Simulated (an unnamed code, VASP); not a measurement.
# Ni (110): VASP beside the unnamed code, part 2 of 2

Aim: how closely do two programs agree when they are given the same cell, functional and k mesh? Of the first pair: The structure shown is the start of the unnamed-code relaxation below; VASP solves that cell, so the two are compared at the walk's first step.

VASP 6.6.1 and the unnamed code.

So far: Starting point; the unnamed code: relaxation, PBE.

### Step 3. VASP: single point, PBE, start cell, pair 1

Level of this step: PBE, spin-polarised from a ferromagnetic start; plane waves and PAW (Ni) (VASP).

The same cell, functional, mesh and smearing now go to VASP, with its own data sets.

Lines of VASP's logs that name or quote its potential files are left out.

INCAR reads:

```
SYSTEM = Ni
PREC = Accurate
ENCUT = 520
EDIFF = 1E-06
NELM = 200
ISMEAR = -1
SIGMA = 0.1
LREAL = .FALSE.
ALGO = Normal
GGA = PE
NBANDS = 36
ISPIN = 2
MAGMOM = 0.8 0.69 0.72 0.69 0.8
LASPH = .TRUE.
LMAXMIX = 4
LORBIT = 11
LWAVE = .FALSE.
LCHARG = .FALSE.
ISIF = 2
LDIPOL = .TRUE.
IDIPOL = 3
DIPOL = 0.5 0.5 0.5
LVHAR = .TRUE.
GGA_COMPAT = .FALSE.
NELMDL = -8
KPAR = 2
```

POSCAR reads:

```
Ni
1.0
    3.5200000000      0.0000000000      0.0000000000
    0.0000000000      2.4890158698      0.0000000000
    0.0000000000      0.0000000000     22.9780317396
Ni
5
Direct
    0.0000000000      0.0000000000      0.3916784563
    0.5000000000      0.5000000000      0.4458392310
    0.0000000000      0.0000000000      0.5000000057
    0.5000000000      0.5000000000      0.5541607804
    0.0000000000      0.0000000000      0.6083215551
```

KPOINTS reads:

```
Automatic mesh
0
Gamma
9 12 1
0 0 0
```

The projector-augmented-wave data sets are Ni (PBE family, release 64).

On the command line:

```
> mpirun -np 2 vasp_std
```

Numbers of over 12 decimals in the logs are rounded to 6 here.

Output:

```text
[banner, memory and clock lines left out]
running    2 mpi-ranks, on    1 nodes
 distrk:  each k-point on    1 cores,    2 groups
 distr:  one band on    1 cores,    1 groups

 POSCAR found type information on POSCAR Ni
 POSCAR found :  1 types and       5 ions
 LDA part: xc-table for (Slater+PW92), standard interpolation
 POSCAR, INCAR and KPOINTS ok, starting setup
 FFT: planning ... GRIDC
 FFT: planning ... GRID_SOFT
 FFT: planning ... GRID
 WAVECAR not read
 entering main loop
       N       E                     dE             d eps       ncg     rms          rms(c)
DAV:   1     0.331875452698E+03    0.33188E+03   -0.21243E+04  5040   0.136E+03
DAV:   2    -0.886362618309E+01   -0.34074E+03   -0.32330E+03  5104   0.304E+02
DAV:   3    -0.291480534088E+02   -0.20284E+02   -0.19438E+02  5580   0.107E+02
DAV:   4    -0.294553699891E+02   -0.30732E+00   -0.30681E+00  5840   0.145E+01
DAV:   5    -0.294620798522E+02   -0.67099E-02   -0.67096E-02  7348   0.133E+00
DAV:   6    -0.294621999414E+02   -0.12009E-03   -0.12009E-03  6208   0.159E-01
DAV:   7    -0.294622050895E+02   -0.51481E-05   -0.51481E-05  7176   0.287E-02
DAV:   8    -0.294622052681E+02   -0.17864E-06   -0.17863E-06  4356   0.442E-03    0.201E+01
DAV:   9    -0.309596013092E+02   -0.14974E+01   -0.47721E+01  5664   0.115E+02    0.335E+01
DAV:  10    -0.294098845899E+02    0.15497E+01   -0.39550E+01  5640   0.125E+02    0.230E+01
DAV:  11    -0.256429185926E+02    0.37670E+01   -0.77993E+00  7084   0.509E+01    0.147E+01
DAV:  12    -0.257537774699E+02   -0.11086E+00   -0.86564E+00  5640   0.621E+01    0.149E+01
DAV:  13    -0.252824319622E+02    0.47135E+00   -0.46009E+00  6964   0.321E+01    0.131E+01
DAV:  14    -0.249367789241E+02    0.34565E+00   -0.22412E+00  5744   0.253E+01    0.599E+00
[...]
DAV:  30    -0.249473714058E+02   -0.39535E-04   -0.12381E-06  3748   0.875E-03    0.252E-03
DAV:  31    -0.249473872855E+02   -0.15880E-04   -0.46728E-07  3656   0.466E-03    0.169E-03
DAV:  32    -0.249473929748E+02   -0.56893E-05   -0.30198E-07  3724   0.287E-03    0.132E-03
DAV:  33    -0.249473967043E+02   -0.37294E-05   -0.22609E-07  3596   0.320E-03    0.171E-03
DAV:  34    -0.249473994409E+02   -0.27366E-05   -0.10517E-07  3544   0.344E-03    0.668E-04
DAV:  35    -0.249474011610E+02   -0.17201E-05   -0.59146E-08  3496   0.106E-03    0.608E-04
DAV:  36    -0.249474023723E+02   -0.12113E-05   -0.54741E-08  3424   0.135E-03    0.238E-04
DAV:  37    -0.249474027720E+02   -0.39968E-06   -0.31933E-08  3468   0.738E-04
   1 F= -.24947403E+02 E0= -.24787516E+02  d E =-.319773E+00  mag=     3.5011
```

Hardware: 2 MPI ranks of Intel Xeon 6975P-C (Granite Rapids), shared host.

Parts of OUTCAR (step 3):

```text
ion  position               nearest neighbor table
   1  0.000  0.000  0.392-   2 2.49   2 2.49   2 2.49   2 2.49   3 2.49
   2  0.500  0.500  0.446-   1 2.49   3 2.49   1 2.49   3 2.49   1 2.49   3 2.49   1 2.49   3 2.49
                             4 2.49
   3  0.000  0.000  0.500-   4 2.49   4 2.49   4 2.49   4 2.49   2 2.49   2 2.49   2 2.49   2 2.49
                             5 2.49   1 2.49
   4  0.500  0.500  0.554-   3 2.49   3 2.49   3 2.49   3 2.49   5 2.49   5 2.49   5 2.49   5 2.49
                             2 2.49
   5  0.000  0.000  0.608-   4 2.49   4 2.49   4 2.49   4 2.49   3 2.49

  LATTYP: Found a simple orthorhombic cell.
 ALAT       =     2.4890158698
 B/A-ratio  =     1.4142135624
 C/A-ratio  =     9.2317738984

 Subroutine GETGRP returns: Found  8 space group operations
 (whereof  8 operations were pure point group operations)

The static configuration has the point symmetry D_2h.

 Found     35 irreducible k-points:

   k-points           NKPTS =     35   k-points in BZ     NKDIM =     35   number of bands    NBANDS=     36

   dimension x,y,z NGX =    28 NGY =   20 NGZ =  180
   dimension x,y,z NGXF=    56 NGYF=   40 NGZF=  360

   ENCUT  =  520.0 eV  38.22 Ry    6.18 a.u.   6.54  4.63 42.72*2*pi/ulx,y,z

   NELECT =      50.0000    total number of electrons

 k-points in reciprocal lattice and weights: Automatic mesh
   0.00000000  0.00000000  0.00000000       0.009
   0.11111111  0.00000000  0.00000000       0.019
   0.22222222  0.00000000  0.00000000       0.019
   0.33333333  0.00000000  0.00000000       0.019
   0.44444444  0.00000000  0.00000000       0.019
   0.00000000  0.08333333  0.00000000       0.019
   0.11111111  0.08333333  0.00000000       0.037
   0.22222222  0.08333333  0.00000000       0.037
   0.33333333  0.08333333  0.00000000       0.037
[...]
0.33333333  0.50000000  0.00000000       0.019
   0.44444444  0.50000000  0.00000000       0.019

 dipolmoment           0.000000      0.000000     -0.000002 electrons x Angstroem

 average (electrostatic) potential at core
       1 -91.7320       2 -92.0164       3 -92.1154       4 -92.0164       5 -91.7320

 E-fermi :  -0.7077

 spin component 1
 k-point     1 :       0.0000    0.0000    0.0000
  band No.  band energies     occupation
    ...
     24      -1.5059      0.99966
     25      -1.4442      0.99937
     26      -1.3562      0.99848
     27      -1.3382      0.99818
     28      -1.2216      0.99417
     29       0.4785      0.00001
     30       2.7466      0.00000
     31       3.0808      0.00000
     32       3.8151      0.00000
     33       4.0089      0.00000
    ...

 k-point     2 :       0.1111    0.0000    0.0000
  band No.  band energies     occupation
    ...
     24      -1.5614      0.99980
     25      -1.4443      0.99937
     26      -1.3316      0.99805
     27      -1.3101      0.99759
     28      -1.2450      0.99538
     29       0.5434      0.00000
     30       2.1749      0.00000
     31       2.8544      0.00000
     32       3.9495      0.00000
     33       4.1420      0.00000
    ...

 k-point     3 :       0.2222    0.0000    0.0000
  band No.  band energies     occupation
    ...
     24      -1.5326      0.99974
     25      -1.4370      0.99932
     26      -1.2883      0.99700
     27      -1.2688      0.99635
     28      -1.2484      0.99554
     29       0.5811      0.00000
     30       0.7391      0.00000
     31       2.7437      0.00000
     32       2.9935      0.00000
     33       4.3915      0.00000
    ...

 k-point     4 :       0.3333    0.0000    0.0000
  band No.  band energies     occupation
    ...
     25      -1.4188      0.99918
     26      -1.2988      0.99730
     27      -1.2624      0.99611
     28      -1.0664      0.97307
     29      -0.7618      0.63197
     30       0.6833      0.00000
     31       1.3720      0.00000
     32       2.4227      0.00000
     33       4.6756      0.00000
     34       5.0455      0.00000
    ...

 k-point     5 :       0.4444    0.0000    0.0000
  band No.  band energies     occupation
    ...
     24      -1.4554      0.99943
     25      -1.3965      0.99898
     26      -1.3770      0.99876
     27      -1.3037      0.99743
     28      -1.2705      0.99642
     29      -0.5560      0.17985
     30      -0.5558      0.17970
     31       1.2741      0.00000
     32       1.5639      0.00000
     33       5.3887      0.00000
    ...

 k-point     6 :       0.0000    0.0833    0.0000
  band No.  band energies     occupation
    ...
     24      -1.6534      0.99992
     25      -1.3936      0.99895
     26      -1.3320      0.99806
     27      -1.3066      0.99750
     28      -1.2503      0.99562
     29       0.6380      0.00000
     30       2.9124      0.00000
     31       3.4601      0.00000
     32       3.9818      0.00000
     33       4.1800      0.00000
    ...

  Total       -3.1211708     -2.6372510     -1.8625072      0.0000000      0.0000000      0.0000000
  in kB      -24.8396210    -20.9883785    -14.8226343      0.0000000      0.0000000      0.0000000
  external PRESSURE =     -20.2168779 kB  Pullay stress =       0.0000000 kB

  energy-cutoff  :      520.00
  volume of cell :      201.32
      direct lattice vectors                 reciprocal lattice vectors
     3.520000000  0.000000000  0.000000000     0.284090909  0.000000000  0.000000000
     0.000000000  2.489015870  0.000000000     0.000000000  0.401765217  0.000000000
     0.000000000  0.000000000 22.978031740     0.000000000  0.000000000  0.043519828

 POSITION                                       TOTAL-FORCE (eV/Angst)
 -----------------------------------------------------------------------------------
      0.00000      0.00000      9.00000         0.000000     -0.000000      0.654089
      1.76000      1.24451     10.24451        -0.000000     -0.000000     -0.561504
      0.00000      0.00000     11.48902        -0.000000     -0.000000      0.000000
      1.76000      1.24451     12.73352        -0.000000     -0.000000      0.561504
      0.00000      0.00000     13.97803        -0.000000      0.000000     -0.654089
 -----------------------------------------------------------------------------------
    total drift:                                0.000000      0.000000     -0.000386

  FREE ENERGIE OF THE ION-ELECTRON SYSTEM (eV)
  ---------------------------------------------------
  free  energy   TOTEN  =       -24.9474027720 eV

  energy  without entropy=      -24.6276297853  energy(sigma->0) =      -24.78751628

 vacuum level on the upper side and lower side of the slab         3.807         3.807

 total charge
# of ion       s       p       d       tot
------------------------------------------
    1        0.462   0.291   8.319   9.072
    2        0.490   0.463   8.303   9.257
    3        0.494   0.489   8.312   9.296
    4        0.490   0.463   8.303   9.257
    5        0.462   0.291   8.319   9.072
--------------------------------------------------
tot          2.399   1.999  41.555  45.954

 magnetization (x)
# of ion       s       p       d       tot
------------------------------------------
    1        0.001  -0.014   0.790   0.778
    2       -0.007  -0.024   0.679   0.648
    3       -0.006  -0.023   0.715   0.686
    4       -0.007  -0.024   0.679   0.648
    5        0.001  -0.014   0.790   0.778
--------------------------------------------------
tot         -0.017  -0.099   3.653   3.537

[... 6 further parts left out ...]
```

The magnetic state follows from one typed start and may not be the lowest.

### Step 4. Comparison

Known differences besides the potentials themselves: VASP starts from the moments at which the unnamed code ended; the data sets hold 90 valence electrons in the unnamed code (on its default PAW (the set named soft_2) files) and 50 in VASP; the cutoff is 420 eV in the unnamed code and 520 eV in VASP. Total energies have different zeros and are not compared.

Forces (eV/Å; atoms numbered as in POSCAR):

```tsv
atom	unnamed code x, y, z	VASP x, y, z
Ni1	0.000, 0.000, 0.663	0.000, 0.000, 0.654
Ni2	0.000, 0.000, -0.573	0.000, 0.000, -0.562
Ni3	0.000, 0.000, 0.000	0.000, 0.000, 0.000
Ni4	0.000, 0.000, 0.573	0.000, 0.000, 0.562
Ni5	0.000, 0.000, -0.663	0.000, 0.000, -0.654
```

The forces differ by 5.4 meV/Å r.m.s., which is 1.7 % of the r.m.s. force of 0.315 eV/Å (both taken over all components). Moments aren't recorded for both runs of this pair, so they may hold unlike magnetic states. Where the cell holds vacuum, a pressure given here is an average over it and none of the material.

### Step 5. The unnamed code: relaxation, PBE

This run makes the geometry at which the two programs are then compared.

The structure compared here is the end of the unnamed-code relaxation.

This is the run of step 2 again, met here at its other cell.

### Step 6. VASP: single point, PBE, relaxed atoms in a fixed cell, pair 2

The same cell, functional, mesh and smearing now go to VASP, with its own data sets.

Edit INCAR of step 3 so:

```diff
@@ -21,3 +21,3 @@
 IDIPOL = 3
-DIPOL = 0.5 0.5 0.5
+DIPOL = 0.5 0.5 0.499
 LVHAR = .TRUE.
```

POSCAR reads:

```
Ni
1.0
    3.5200000000      0.0000000000      0.0000000000
    0.0000000000      2.4890158698      0.0000000000
    0.0000000000      0.0000000000     22.9780317396
Ni
5
Direct
    0.0000000000      0.0000000000      0.3916784563
    0.5000000000      0.5000000000      0.4458392281
    0.0000000000      0.0000000000      0.4985934801
    0.5000000000      0.5000000000      0.5556909081
    0.0000000000      0.0000000000      0.6032487867
```

KPOINTS is that of step 3.

On the command line:

```
> mpirun -np 2 vasp_std
```

Output:

```text
[... set-up lines as in an earlier step ...]
 entering main loop
       N       E                     dE             d eps       ncg     rms          rms(c)
DAV:   1     0.332995251180E+03    0.33300E+03   -0.21267E+04  5040   0.136E+03
DAV:   2    -0.881263158435E+01   -0.34181E+03   -0.32423E+03  5124   0.305E+02
DAV:   3    -0.291967402269E+02   -0.20384E+02   -0.19549E+02  5528   0.107E+02
DAV:   4    -0.295043395628E+02   -0.30760E+00   -0.30717E+00  5852   0.146E+01
[...]
DAV:  44    -0.249966306792E+02   -0.14545E-05   -0.47571E-08  3488   0.147E-03    0.442E-04
DAV:  45    -0.249966318088E+02   -0.11296E-05   -0.44392E-08  3468   0.106E-03    0.391E-04
DAV:  46    -0.249966323192E+02   -0.51035E-06   -0.11261E-08  3492   0.610E-04
   1 F= -.24996632E+02 E0= -.24843321E+02  d E =-.306623E+00  mag=     3.4811
```

Parts of OUTCAR (step 6):

```text
  Total       -2.0814712     -2.1119179     -0.7538323      0.0000000      0.0000000      0.0000000
  in kB      -16.5652436    -16.8075521     -5.9993221      0.0000000      0.0000000      0.0000000
  external PRESSURE =     -13.1240392 kB  Pullay stress =       0.0000000 kB

 POSITION                                       TOTAL-FORCE (eV/Angst)
 -----------------------------------------------------------------------------------
      0.00000      0.00000      9.00000         0.000000      0.000000      0.589587
      1.76000      1.24451     10.24451         0.000000      0.000000     -0.580529
      0.00000      0.00000     11.45670         0.000000      0.000000     -0.002799
      1.76000      1.24451     12.76868         0.000000      0.000000     -0.007847
      0.00000      0.00000     13.86147         0.000000      0.000000      0.001588
 -----------------------------------------------------------------------------------
    total drift:                                0.000000      0.000000     -0.000288

  FREE ENERGIE OF THE ION-ELECTRON SYSTEM (eV)
  ---------------------------------------------------
  free  energy   TOTEN  =       -24.9966323192 eV

  energy  without entropy=      -24.6900089934  energy(sigma->0) =      -24.84332066

 magnetization (x)
# of ion       s       p       d       tot
------------------------------------------
    1        0.000  -0.013   0.783   0.770
    2       -0.006  -0.024   0.681   0.650
    3       -0.006  -0.023   0.708   0.678
    4       -0.007  -0.024   0.672   0.642
    5       -0.000  -0.014   0.781   0.767
--------------------------------------------------
tot         -0.019  -0.098   3.624   3.507

[... 2 parts as in an earlier step ...]

[... 1 further part left out ...]
[key lines of the parts left out:]
E-fermi :  -0.7125
```

### Step 7. Side by side

What differs besides the data sets and the points named for the pairs above, as far as they apply: the data sets hold 90 valence electrons in the unnamed code (on its default PAW (the set named soft_2) files) and 50 in VASP; site moments are counted in spheres of each program's own size. Total energies have different zeros and are not compared.

The two programs side by side:

```tsv
quantity	unnamed code	VASP	difference
total moment (μB)	3.56	3.48	+0.07
moment on Ni1 (μB)	0.80	0.77	+0.03
moment on Ni5 (μB)	0.80	0.77	+0.03
moment on Ni3 (μB)	0.72	0.68	+0.04
moment on Ni2 (μB)	0.69	0.65	+0.04
moment on Ni4 (μB)	0.69	0.64	+0.04
work function, lower of the two faces (eV)	4.49	4.48	+0.01
work function, higher of the two faces (eV)	4.57	4.56	+0.01
```

Forces (eV/Å; atoms numbered as in POSCAR):

```tsv
atom	unnamed code x, y, z	VASP x, y, z
Ni1	0.000, 0.000, 0.599	0.000, 0.000, 0.590
Ni2	0.000, 0.000, -0.593	0.000, 0.000, -0.581
Ni3	0.000, 0.000, -0.005	0.000, 0.000, -0.003
Ni4	0.000, 0.000, -0.001	0.000, 0.000, -0.008
Ni5	0.000, 0.000, 0.001	0.000, 0.000, 0.002
```

The forces differ by 4.3 meV/Å r.m.s., which is 2.0 % of the r.m.s. force of 0.214 eV/Å (both taken over all components). Where the cell holds vacuum, a pressure given here is an average over it and none of the material.

### Step 8. What came out

| Item | Value |
| --- | --- |
| r.m.s. force difference (single point, PBE, start cell, pair 1) | 1.7 % of the r.m.s. force |
| r.m.s. force difference (single point, PBE, relaxed atoms in a fixed cell, pair 2) | 2.0 % of the r.m.s. force |

What this shows: The r.m.s. force difference is 2.0 % of the r.m.s. force (single point, PBE, relaxed atoms in a fixed cell, pair 2), within the 3 % picked in this series as the mark of a large difference. The data sets hold unlike numbers of valence electrons (90 in the unnamed code and 50 in VASP), so part of the differences may come from the potentials. Such differences can come from data sets, numerical settings and the points named under the comparisons, not from the functional's error against experiment.

[Lines on the potential files, build, host, timing and source positions are cut from VASP's logs without a mark.]

[Logs are printed without paths, hosts, clocks, repeated set-up lines and the standing remarks that a program may print on its own settings, such as how far it seeks lower states.]

[Hosts, paths, dates, database ids (printed as entryN), source tags and the programs' standing remarks are cut or masked in the printed files.]

[VASP runs that did not converge can be left out without a line of their own.]
